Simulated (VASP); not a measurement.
Runs of VASP 6.6.1 on DyTe. It takes space group Pm-3m (No. 221, cubic). Conventional cell: a = 3.693 Å, b = 3.693 Å, c = 3.693 Å, α = 90.00°, β = 90.00°, γ = 90.00°. Dy (site symmetry m-3m) has 8 Te at 3.20 Å as nearest neighbours. Te (site symmetry m-3m) is surrounded by 8 Dy at 3.20 Å. The cell comes from a database or a generator and needn't be the stable form of this composition.

| spin | U | fixed moment (μB) | gap on the mesh (eV) | pressure (GPa) | moment (μB) |
| --- | --- | --- | --- | --- | --- |
| off | Dy f U = 7 eV | - | none | 8.0 | - |
| collinear, random start | Dy f U = 7 eV | - | none | 7.9 | 4.32 |
| collinear, ferromagnetic start | Dy f U = 8 eV | 4 | - | 9.1 | 4.00 |
| collinear, ferromagnetic start | Dy f U = 7 eV | 4 | - | 8.2 | 4.00 |
| collinear, ferromagnetic start | Dy f U = 8 eV | - | none | (a) | 4.27 |
| collinear, zero start | Dy f U = 8 eV | - | none | (b) | 0.18 |
| collinear, ferromagnetic start | Dy f U = 7 eV | - | none | 8.0 | 4.32 |

Alike in all rows: task single point; level PBEsol+U; potentials or basis VASP PAW PBE potentials, release 64 (Dy, Te); cell as given; k mesh 5 × 5 × 5; cutoff (eV) 520; smearing gaussian 0.05 eV.

**Question.** Estimate the missing entries.

**Answer.** (a) 8.7; (b) 6.7.

Caveats: the PAW data sets were made with another functional, which shifts forces and pressure a little; the magnetic or orbital state may not be the lowest (some runs); spin-orbit coupling is left out, which moves the levels of the heavy elements (some runs); the total moment is fixed, so each spin has its own Fermi level (some runs); U without spin polarisation on a metal has little footing (some runs).

A k mesh can miss the band edges, and the runs leave out spin-orbit coupling on Dy, Te.

A gap of «none» marks a metal or a gap under the smearing width.

Runs at the PBE level aren't shown here.

Cost: 7 timed runs behind this (PBEsol+U single point; inputs of 2 atoms) took 43 s to 2 min of wall time each (median 75 s), on one MPI rank of Intel Xeon Platinum 8259CL (Skylake/Cascade Lake). Launch command: `mpirun -np 1 vasp_std > vasp.out`. The hosts were shared with other jobs, which can slow a run.
